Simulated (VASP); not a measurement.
Here is a VASP 6.6.1 calculation.

File INCAR:

```
SYSTEM = Sr2Ti3O8
PREC = Accurate ; ENCUT = 520
EDIFF = 1E-6 ; ISMEAR = 0
SIGMA = 0.05 ; LREAL = .FALSE.
LASPH = .TRUE. ; NELM = 120
ALGO = Normal ; ISIF = 2
LWAVE = .FALSE. ; LCHARG = .FALSE.
LDIPOL = .TRUE. ; IDIPOL = 3
DIPOL = 0.5 0.5 0.500 ; IBRION = 2
NSW = 90 ; EDIFFG = -0.02
KPAR = 4
```

Contents of KPOINTS:

```
Automatic mesh
0
G
  9 9 1
  0 0 0
```

File POSCAR:

```
Sr2Ti3O8
1.0
    3.8601100000      0.0000000000      0.0000000000
    0.0000000000      3.8601100000      0.0000000000
    0.0000000000      0.0000000000     28.2868899400
Ti O Sr
3 8 2
Direct
    0.5000000000      0.5000000000      0.3635371400
    0.5000000000      0.5000000000      0.5000000000
    0.5000000000      0.5000000000      0.6364628600
    0.0000000000      0.5000000000      0.3635371400
    0.5000000000      0.0000000000      0.3635371400
    0.5000000000      0.5000000000      0.4317685700
    0.0000000000      0.5000000000      0.5000000000
    0.5000000000      0.0000000000      0.5000000000
    0.5000000000      0.5000000000      0.5682314300
    0.0000000000      0.5000000000      0.6364628600
    0.5000000000      0.0000000000      0.6364628600
    0.0000000000      0.0000000000      0.4317685700
    0.0000000000      0.0000000000      0.5682314300
```

Potentials or basis: VASP PAW LDA potentials, release 64 (Ti_sv, O, Sr_sv).

Launch:

```sh
$ cat potpaw_LDA.64/Ti_sv/POTCAR potpaw_LDA.64/O/POTCAR potpaw_LDA.64/Sr_sv/POTCAR > POTCAR
$ mpirun -np 4 vasp_std > vasp.out
```

Question: Estimate the energy gained by relaxing.

Answer: 21.3 meV/atom.

Question: What does it give for the band gap on the k mesh?

Answer: 1.19 eV, indirect (least direct gap 1.86 eV).

Final structure:
```
Ti O Sr
1.0
     3.86011    0.00000    0.00000
     0.00000    3.86011    0.00000
     0.00000    0.00000   28.28689
Ti O Sr
3 8 2
Cartesian
  1.9301 1.9301 10.3837
  1.9301 1.9301 14.1434
  1.9301 1.9301 17.9032
  3.8601 1.9301 10.3124
  1.9301 3.8601 10.3124
  1.9301 1.9301 12.2095
  3.8601 1.9301 14.1434
  1.9301 0.0000 14.1434
  1.9301 1.9301 16.0774
  0.0000 1.9301 17.9745
  1.9301 3.8601 17.9745
  3.8601 0.0000 12.1107
  3.8601 0.0000 16.1762
```

A hybrid or GW would open this gap; LDA tends to underestimate it.

Timing: the LDA relaxation behind this (13 atoms in its input) took 16 min on 4 MPI ranks of Intel Xeon 6975P-C (Granite Rapids). The host was shared with other jobs.
